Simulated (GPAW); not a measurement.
# AlCl (Fm-3m) in GPAW: settings compared

One crystal, AlCl, is run at these levels: PBE, PBE+D3(BJ); tasks: relaxation of the atoms, relaxation of cell and atoms.

Program: GPAW 26.7.0. These are calculated values, not measurements. Logs are shortened: lines on timing, memory, paths and dates and some standing lists are left out, and cuts for length are marked. The log counts tension as positive stress, the text compression.

## Step 1: The structure

It takes space group Fm-3m (No. 225, cubic). The conventional cell has a = 5.697 Å, b = 5.697 Å, c = 5.697 Å, α = 90.00°, β = 90.00°, γ = 90.00°. Al (site symmetry m-3m) has 6 Cl at 2.85 Å as nearest neighbours. Cl (site symmetry m-3m) has 6 Al at 2.85 Å as nearest neighbours.

The cell was built by a generator and needn't be a form met in nature.

## Step 2: Relaxation of the atoms, PBE (strain = -0.01)

The input, run.py:

```python
from ase import Atoms
from ase.io import write
from ase.optimize import BFGS
from gpaw import GPAW, PW

atoms = Atoms(['Al', 'Cl'],
              cell=[[0.0, 2.84863476, 2.8201484124],
                    [2.84863476, 0.0, 2.8201484124],
                    [2.84863476, 2.84863476, 0.0]],
              scaled_positions=[[0.5, 0.5, 0.5],
                                [0.0, 0.0, 0.0]],
              pbc=True)

calc = GPAW(mode=PW(600),
            xc='PBE',
            kpts={'size': (8, 8, 8), 'gamma': True},
            occupations={'name': 'fermi-dirac', 'width': 0.05},
            nbands=13,
            convergence={'density': 1e-05, 'forces': 0.0001},
            maxiter=150,
            txt='gpaw.txt')
atoms.calc = calc
opt = BFGS(atoms, trajectory='relax.traj', logfile='-')
done = opt.run(fmax=0.02, steps=60)
calc.write('gs.gpw')
write('result.traj', atoms)
print('Converged:', done)
print('Cell:', atoms.cell.cellpar().round(4))
print('Volume:', round(atoms.get_volume(), 4))
print(atoms.get_scaled_positions().round(5))
```

Potentials or basis: GPAW PAW data sets (gpaw-data 1.2.1), pw.

Run with:

```sh
OMP_NUM_THREADS=1 python run.py
```

gpaw.txt:

```text
__  _  _
 | _ |_)|_||  |
 |__||  | ||/\| - 26.7.0

Input parameters:
  mode=PW(ecut=600.0),
  convergence={'density': 1e-05, 'forces': 0.0001},
  kpts=MonkhorstPack(size=(8, 8, 8), gamma=True),
  maxiter=150,
  nbands=13,
  occupations=Occupations(name='fermi-dirac', width=0.05),
  xc=XC(name='PBE')

Diagonalizing LCAO Hamiltonian
Converting LCAO to pw mode

                Al

       Cl

Atoms  # Å, Bohr magnetons
|   | symbol |        x |        y |        z |    initial magnetic moments |
|---|--------|----------|----------|----------|-----------------------------|
| 0 |     Al | 2.848635 | 2.848635 | 2.820148 | ( 0.0000,  0.0000,  0.0000) |
| 1 |     Cl | 0.000000 | 0.000000 | 0.000000 | ( 0.0000,  0.0000,  0.0000) |

Unit cell  # Å
| periodic |        x |        y |        z |  lengths |    angles |
|----------|----------|----------|----------|----------|-----------|
|      yes | 0.000000 | 2.848635 | 2.820148 | 4.008486 | 59.834051 |
|      yes | 2.848635 | 0.000000 | 2.820148 | 4.008486 | 59.834051 |
|      yes | 2.848635 | 2.848635 | 0.000000 | 4.028578 | 60.331898 |

Number of symmetries: 16
Symmetry operations  # r_c * U_cc + t_c -> r_c
|    | kind |            matrix            |
|----|------|------------------------------|
|  0 |  σ   |  1, 0, 0,  1, 0,-1,  1,-1, 0 |
|  1 |  E   |  1, 0, 0,  0, 1, 0,  0, 0, 1 |
|  2 |  C4  |  1, 0,-1,  1, 0, 0,  1,-1, 0 |
|  3 |  σ   |  1, 0,-1,  0, 1,-1,  0, 0,-1 |
|  4 |  σ   |  0, 1, 0,  1, 0, 0,  0, 0, 1 |
|  5 |  C4  |  0, 1, 0,  0, 1,-1, -1, 1, 0 |
|  6 |  C2  |  0, 1,-1,  1, 0,-1,  0, 0,-1 |
|  7 |  σ   |  0, 1,-1,  0, 1, 0, -1, 1, 0 |
|  8 |  C2  |  0,-1, 1,  0,-1, 0,  1,-1, 0 |
|  9 |  σ   |  0,-1, 1, -1, 0, 1,  0, 0, 1 |
| 10 |  S4  |  0,-1, 0,  0,-1, 1,  1,-1, 0 |
| 11 |  C2  |  0,-1, 0, -1, 0, 0,  0, 0,-1 |
| 12 |  C2  | -1, 0, 1,  0,-1, 1,  0, 0, 1 |
| 13 |  S4  | -1, 0, 1, -1, 0, 0, -1, 1, 0 |
| 14 |  i   | -1, 0, 0,  0,-1, 0,  0, 0,-1 |
| 15 |  C2  | -1, 0, 0, -1, 0, 1, -1, 1, 0 |

BZ-sampling:
  Number of BZ points: 512
  Number of IBZ points: 59

  Monkhorst-Pack size: [8, 8, 8]
  Monkhorst-Pack shift: [0.0625, 0.0625, 0.0625]

K-points  # in reciprocal-cell coordinates
|     |                                coordinates |     weight |
|-----|--------------------------------------------|------------|
|   0 | (  0.00000000,   0.00000000,   0.00000000) | 0.00195312 |
|   1 | (  0.12500000,   0.00000000,   0.12500000) | 0.00781250 |
|   2 | (  0.12500000,   0.12500000,   0.00000000) | 0.00390625 |
|   3 | (  0.12500000,   0.12500000,   0.12500000) | 0.01562500 |
|   4 | (  0.12500000,   0.12500000,   0.25000000) | 0.00781250 |
|   5 | (  0.25000000,  -0.25000000,   0.50000000) | 0.00390625 |
|   6 | (  0.25000000,   0.00000000,   0.25000000) | 0.00781250 |
|   7 | (  0.25000000,   0.12500000,   0.12500000) | 0.01562500 |
|   8 | (  0.25000000,   0.12500000,   0.25000000) | 0.03125000 |
|   9 | (  0.25000000,   0.12500000,   0.37500000) | 0.01562500 |
| ... |                                            |            |
|  58 | (  0.50000000,   0.50000000,   0.50000000) | 0.00781250 |

Plane wave coefficients: 1548
Cutoff: 600.0 eV

Spin-components: 1 (collinear spins)
Bands:           13
Projectors:      10
Spin-degeneracy: 2
Datatype:        complex128

Parallelization:
  kpt:    1
  domain: 1
  band:   1

Density:
  Valence electrons: 10.0
  Components: 1
  Grid points: [24 24 24]
  Charge: 0.0  # |e|

Potential:
  Grid points: [24 24 24]

species:
  Al:
    name:    Aluminium
    Z:       13.0
    valence: 3
    core:    10
    charge:  0.0  # [|e|]
    compensation charges:
      type: gauss
      rc: 0.34  # [Å]
      lmax: 2
    cutoffs:
      filter: 1.91  # [Å]
      core: 2.36  # [Å]
    projectors
    | kind |    occ | energy [eV] | rcut [Å] |
    |------|--------|-------------|----------|
    |   3s |  2.000 |      -7.753 |    1.085 |
    |   3p |  1.000 |      -2.712 |    1.085 |
    |    s |        |      19.459 |    1.085 |
    |    p |        |      24.499 |    1.085 |
    |    d |        |       0.000 |    1.085 |

    Using partial waves for Al as LCAO basis

  Cl:
    name:    Chlorine
    Z:       17.0
    valence: 7
    core:    10
    charge:  0.0  # [|e|]
    compensation charges:
      type: gauss
      rc: 0.25  # [Å]
      lmax: 2
    cutoffs:
      filter: 1.40  # [Å]
      core: 1.49  # [Å]
    projectors
    | kind |    occ | energy [eV] | rcut [Å] |
    |------|--------|-------------|----------|
    |   3s |  2.000 |     -20.689 |    0.794 |
    |   3p |  5.000 |      -8.594 |    0.794 |
    |    s |        |       6.523 |    0.794 |
    |    p |        |      18.617 |    0.794 |
    |    d |        |       0.000 |    0.794 |

    Using partial waves for Cl as LCAO basis

Reference energy: -19158.372661  # eV

eigensolver:
  PPCG
  Converge bands: occupied
  niter=2

density mixing:
  MSR1-Mixer
  Pratt-step length: 0.05
  Maximum mixing coefficient: 0.75
  Old densities: 10
  SVD Regularization: 0.005
  Good broyden scale: 1.0
  Trust region scale: 1.0
  Backstep threshold: 4.0
  History deletion threshold: 6.0
  Fourier metric: weight=20.0, sigma=0.015

occupation numbers:
  Fermi-Dirac:
    width: 0.0500  # eV

poisson solver:
  ecut: 4800.0  # eV

xc functional:
  name: PBE with 2 nearest neighbor stencil

convergence criteria:
- Maximum integral of absolute [dens]ity change: 1e-05 electrons / valence electron
- Maximum change in the atomic [forces] across last 2 cycles: 0.0001 eV/Ang OR
Maximum error relative to the maximum force is below inf
- Maximum [total energy] change in last 3 cyles: 0.0005 eV / valence electron
- Maximum integral of absolute [eigenst]ate change: 4e-08 eV^2 / valence electron
maximum number of iterations: 150

SCF iterations
|iter     | |      energy | eigst |  dens |force |
|---------|-|-------------|-------|-------|------|
|iter:   1| |   -5.907397 | -0.26 |       |      |
|iter:   2| |   -5.905084 | -2.21 | -1.32 |      |
|iter:   3| |   -5.881558 | -2.82 | -1.36 |      |
|iter:   4| |   -5.883640 | -4.22 | -1.89 |      |
|iter:   5| |   -5.884086c| -4.77 | -2.35 |      |
|iter:   6| |   -5.884093c| -6.01 | -3.20 |      |
|iter:   7| |   -5.884094c| -7.44c| -3.77 |      |
|iter:   8| |   -5.884094c| -7.53c| -4.55 |      |
|iter:   9| |   -5.884094c| -8.55c| -5.40c|      |
|iter:  10| |   -5.884094c| -9.31c| -5.85c|-23.38c|

Converged in 10 steps
Energy contributions relative to reference atoms: (reference = -19158.372661)

Energy contributions:
  Kinetic:          10.928587
  Coulomb:          -9.962366
  Zero:              0.040709
  External:          0.000000
  Xc:               -6.890998
  Entropy:          -0.000053
  Spinorbit:         0.000000
  ----------------------------
  Free energy:      -5.884120
  Extrapolated:     -5.884094

dipole moment: (-21.373000, -21.373000, -21.159270)  # |e|*Ang

Fermi level: 5.364
Eigenvalues  # (at kpt = [0.000, 0.000, 0.000])
| band index |      eig [eV] | occ [0-2] |
|------------|---------------|-----------|
|          0 |       -12.259 |     2.000 |
|          1 |         0.306 |     2.000 |
|          2 |         0.357 |     2.000 |
|          3 |         0.357 |     2.000 |
|          4 |         1.071 |     2.000 |
|          5 |        10.353 |     0.000 |
|          6 |        10.353 |     0.000 |
|          7 |        10.445 |     0.000 |
|          8 |        10.525 |     0.000 |
|          9 |        10.525 |     0.000 |
|         10 |        10.706 |     0.000 |
|         11 |        12.064 |     0.000 |
|         12 |        12.157 |     0.000 |

Gap: 0.598 eV
Transition (v -> c):
  (s=0, k=58, n=4, [0.50, 0.50, 0.50]) -> (s=0, k=58, n=5, [0.50, 0.50, 0.50])
No difference between direct/indirect transitions

Forces  # eV/Ang
|       x |        y |        z |
|---------|----------|----------|
| 0.00000 | -0.00000 | -0.00000 |  # Al   0
| 0.00000 |  0.00000 | -0.00000 |  # Cl   1

# Writing to gs.gpw (mode='')
```

Run time: 24 s. Hardware: 1 thread of Arm Neoverse V1, shared host; peak memory 0.17 GiB.

What came out:

```
Free energy            : -5.8841 eV
Band gap on the k mesh : 0.60 eV, direct
```

Final structure:
```
Al Cl
1.0
     0.00000    2.84863    2.82015
     2.84863    0.00000    2.82015
     2.84863    2.84863    0.00000
Al Cl
1 1
Direct
  0.50000 0.50000 0.50000
  0.00000 0.00000 0.00000
```

Levels at points of the mesh, in eV from the valence-band top:
```csv
k point,band 3,band 4,band 5,band 6,band 7,band 8
"(0.00, 0.00, 0.00)",-4.73,-4.73,-4.02,5.26,5.26,5.35
"(0.50, 0.00, 0.50)",-5.63,-5.55,-3.34,2.50,4.06,5.10
"(0.50, 0.50, 0.00)",-5.60,-5.60,-3.35,2.47,4.19,5.11
"(0.50, 0.50, 0.50)",-4.92,-4.92,0.00,0.60,2.31,2.37
```

Caveat: the density grid can change from cell to cell, which puts small steps into energies and stress; the relaxation stopped at its first step, so nothing moved; the real-space grid changes only in steps as the cell moves. A k mesh can miss the band edges.

## Step 3: Relaxation of the atoms, PBE (strain = 0.04)

Edit run.py of step 2 so:

```diff
@@ -1,3 +1,2 @@
-from ase import Atoms
-from ase.io import write
+from ase.io import read, write
 from ase.optimize import BFGS
@@ -5,9 +4,3 @@
 
-atoms = Atoms(['Al', 'Cl'],
-              cell=[[0.0, 2.84863476, 2.8201484124],
-                    [2.84863476, 0.0, 2.8201484124],
-                    [2.84863476, 2.84863476, 0.0]],
-              scaled_positions=[[0.5, 0.5, 0.5],
-                                [0.0, 0.0, 0.0]],
-              pbc=True)
+atoms = read('AlCl.xyz')
```

The input, AlCl.xyz:

```xyz
2
Lattice="0.0000000000 2.8486347600 2.9625801504 2.8486347600 0.0000000000 2.9625801504 2.8486347600 2.8486347600 0.0000000000" Properties=species:S:1:pos:R:3 pbc="T T T"
Al     2.8486347600      2.8486347600      2.9625801504
Cl     0.0000000000      0.0000000000      0.0000000000
```

Potentials or basis: GPAW PAW data sets (gpaw-data 1.2.1), pw.

Run with:

```sh
OMP_NUM_THREADS=1 python run.py
```

Run time: 7.9 s. Hardware: 1 thread of AMD EPYC 9R45 (Zen 5), shared host; peak memory 0.18 GiB.

It converged, with:

* Free energy: -5.9515 eV
* Band gap on the k mesh: 0.30 eV, direct

Final structure:
```
Al Cl
1.0
     0.00000    2.84863    2.96258
     2.84863    0.00000    2.96258
     2.84863    2.84863    0.00000
Al Cl
1 1
Direct
  0.50000 0.50000 0.50000
  0.00000 0.00000 0.00000
```

Levels at points of the mesh, in eV from the valence-band top:
```
           k point  band 1  band 2  band 3  band 4  band 5  band 6  band 7  band 8  band 9
(0.00, 0.00, 0.00)  -17.14   -4.71   -4.71   -4.53   -4.11    4.80    5.12    5.43    5.43
(0.50, 0.00, 0.50)  -16.68   -6.70   -5.59   -5.29   -3.40    2.60    4.00    4.48    5.09
(0.50, 0.50, 0.00)  -16.73   -6.61   -5.39   -5.39   -3.38    2.69    3.53    5.04    5.04
(0.50, 0.50, 0.50)  -16.79   -7.56   -4.80   -4.80    0.00    0.30    2.20    2.41    7.16
```

Caveat: the density grid can change from cell to cell, which puts small steps into energies and stress; the relaxation stopped at its first step, so nothing moved; the real-space grid changes only in steps as the cell moves. A k mesh can miss the band edges.

## Step 4: Relaxation of cell and atoms, PBE

Edit run.py of step 3 so:

```diff
@@ -1,2 +1,4 @@
-from ase.io import read, write
+from ase import Atoms
+from ase.filters import FrechetCellFilter
+from ase.io import write
 from ase.optimize import BFGS
@@ -4,3 +6,9 @@
 
-atoms = read('AlCl.xyz')
+atoms = Atoms(['Al', 'Cl'],
+              cell=[[0.0, 2.84863476, 2.84863476],
+                    [2.84863476, 0.0, 2.84863476],
+                    [2.84863476, 2.84863476, 0.0]],
+              scaled_positions=[[0.5, 0.5, 0.5],
+                                [0.0, 0.0, 0.0]],
+              pbc=True)
 
@@ -15,3 +23,3 @@
 atoms.calc = calc
-opt = BFGS(atoms, trajectory='relax.traj', logfile='-')
+opt = BFGS(FrechetCellFilter(atoms), trajectory='relax.traj', logfile='-')
 done = opt.run(fmax=0.02, steps=60)
```

Run with:

```sh
OMP_NUM_THREADS=1 python run.py
```

It took 50 s on 1 thread of Arm Neoverse V1, shared host; peak memory 0.2 GiB.

It converged, with:

| Item | Value |
| --- | --- |
| Free energy | -6.0610 eV |
| Relaxed volume | 28.13 Å³/atom |
| Relaxed cell | a = 4.301 Å, b = 4.301 Å, c = 4.301 Å, α = 60.00°, β = 60.00°, γ = 60.00° |
| Space group after relaxing (to 0.05 Å) | Fm-3m (No. 225) |
| Energy gained by relaxing | 79.6 meV/atom |
| Ionic steps | 4 |
| Pressure after relaxing | 0.1 GPa |
| Band gap on the k mesh | 0.59 eV, direct |

The path:
```
step  energy change (eV)  largest force (eV/Å)  pressure (GPa)  volume (Å³)
   1              0.0000                0.0000            5.64        46.23
   2             -0.0273                0.0000            4.97        47.05
   3             -0.1548                0.0000            0.69        54.66
   4             -0.1592                0.0000            0.05        56.27
```

Final structure:
```
Al Cl
1.0
     0.00000    3.04146    3.04146
     3.04146    0.00000    3.04146
     3.04146    3.04146    0.00000
Al Cl
1 1
Direct
  0.50000 0.50000 0.50000
  0.00000 0.00000 0.00000
```

Levels at points of the mesh, in eV from the valence-band top:
```tsv
k point	band 1	band 2	band 3	band 4	band 5	band 6	band 7	band 8	band 9
(0.00, 0.00, 0.00)	-15.91	-3.78	-3.71	-3.71	-3.71	4.94	4.94	4.94	6.05
(0.50, 0.50, 0.00)	-15.64	-5.29	-4.31	-4.31	-3.02	3.62	3.67	4.58	4.58
(0.50, 0.50, 0.50)	-15.69	-6.22	-3.81	-3.81	0.00	0.59	2.73	2.73	7.32
```

Caveat: the real-space grid changes only in steps as the cell moves; the volume moved by over 15 % at a fixed basis, so the end points are rough.

## Step 5: Relaxation of cell and atoms, PBE+D3(BJ)

The input, run.py:

```python
from ase.calculators.mixing import SumCalculator
from ase.filters import FrechetCellFilter
from ase.io import read, write
from ase.optimize import BFGS
from dftd3.ase import DFTD3
from gpaw import GPAW, PW

atoms = read('AlCl.xyz')

calc = GPAW(mode=PW(600),
            xc='PBE',
            kpts={'size': (8, 8, 8), 'gamma': True},
            occupations={'name': 'fermi-dirac', 'width': 0.05},
            nbands=13,
            convergence={'density': 1e-05, 'forces': 0.0001},
            maxiter=150,
            txt='gpaw.txt')
atoms.calc = SumCalculator([calc, DFTD3(method='pbe', damping='d3bj')])
opt = BFGS(FrechetCellFilter(atoms), trajectory='relax.traj', logfile='-')
done = opt.run(fmax=0.02, steps=60)
calc.write('gs.gpw')
write('result.traj', atoms)
print('Converged:', done)
print('Cell:', atoms.cell.cellpar().round(4))
print('Volume:', round(atoms.get_volume(), 4))
print(atoms.get_scaled_positions().round(5))
```

The input, AlCl.xyz:

```xyz
2
Lattice="0.0000000000 2.8486347600 2.8486347600 2.8486347600 0.0000000000 2.8486347600 2.8486347600 2.8486347600 0.0000000000" Properties=species:S:1:pos:R:3 pbc="T T T"
Al     2.8486347600      2.8486347600      2.8486347600
Cl     0.0000000000      0.0000000000      0.0000000000
```

Run with:

```sh
OMP_NUM_THREADS=1 python run.py
```

Run time: 1.8 min. Hardware: 1 thread of Arm Neoverse V1, shared host; peak memory 0.24 GiB.

Results (log left out):

```yaml
Free_energy: -6.6167 eV
Relaxed_volume: 29.87 Å³/atom
Relaxed_cell: a = 4.388 Å, b = 4.388 Å, c = 4.388 Å, α = 60.00°, β = 60.00°, γ = 60.00°
Space_group_after_relaxing_to_0.05_Å: Fm-3m (No. 225)
Energy_gained_by_relaxing: 140.8 meV/atom
Ionic_steps: 8
Pressure_after_relaxing: 0.0 GPa
Band_gap_on_the_k_mesh: 0.89 eV, direct
Dispersion_energy_per_atom: -0.283 eV
```

The path:
| step | energy change (eV) | largest force (eV/Å) | pressure (GPa) | volume (Å³) |
| --- | --- | --- | --- | --- |
| 1 | 0.0000 | 0.0000 | 4.29 | 46.23 |
| 2 | -0.0164 | 0.0000 | 4.10 | 46.85 |
| 3 | -0.2437 | 0.0000 | -2.88 | 63.24 |
| 4 | -0.2124 | 0.0000 | 1.10 | 54.64 |
| 5 | -0.2396 | 0.0000 | 3.06 | 56.66 |
| 6 | -0.2816 | 0.0000 | -0.21 | 59.89 |
| 7 | -0.2815 | 0.0000 | 0.13 | 59.66 |
| 8 | -0.2816 | 0.0000 | 0.00 | 59.74 |

Final structure:
```
Al Cl
1.0
     0.00000    3.10280    3.10280
     3.10280    0.00000    3.10280
     3.10280    3.10280    0.00000
Al Cl
1 1
Cartesian
  3.1028 3.1028 3.1028
  0.0000 0.0000 0.0000
```

Levels at points of the mesh, in eV from the valence-band top:
| k point | band 2 | band 3 | band 4 | band 5 | band 6 | band 7 | band 8 | band 9 |
| --- | --- | --- | --- | --- | --- | --- | --- | --- |
| (0.00, 0.00, 0.00) | -3.56 | -3.29 | -3.29 | -3.29 | 4.93 | 4.93 | 4.93 | 6.37 |
| (0.50, 0.50, 0.00) | -4.73 | -3.83 | -3.83 | -2.81 | 3.71 | 4.04 | 4.57 | 4.57 |
| (0.50, 0.50, 0.50) | -5.67 | -3.37 | -3.37 | 0.00 | 0.89 | 2.95 | 2.95 | 7.45 |

Caveat: the real-space grid changes only in steps as the cell moves; the volume moved by over 15 % at a fixed basis, so the end points are rough.

## Step 6: Summary

| task | level | cell | gap on the mesh (eV) | pressure (GPa) | relaxed volume (Å³/atom) |
| --- | --- | --- | --- | --- | --- |
| relaxation of the atoms | PBE | atoms relaxed from: strain = -0.01 | 0.60 | - | - |
| relaxation of the atoms | PBE | atoms relaxed from: strain = 0.04 | 0.30 | - | - |
| relaxation of cell and atoms | PBE | relaxed | 0.59 | 0.1 | 28.13 |
| relaxation of cell and atoms | PBE+D3(BJ) | relaxed | 0.89 | 0.0 | 29.87 |

Alike in all rows: potentials or basis GPAW PAW data sets (gpaw-data 1.2.1), pw; no spin polarisation; k mesh 8 × 8 × 8; cutoff (eV) 600; smearing fermi-dirac 0.05 eV.

Caveats: the real-space grid changes only in steps as the cell moves; the density grid can change from cell to cell, which puts small steps into energies and stress (some runs); the relaxation stopped at its first step, so nothing moved (some runs); the volume moved by over 15 % at a fixed basis, so the end points are rough (some runs).

Total energies depend on the potentials used, so only differences within one code and one set of settings carry meaning.
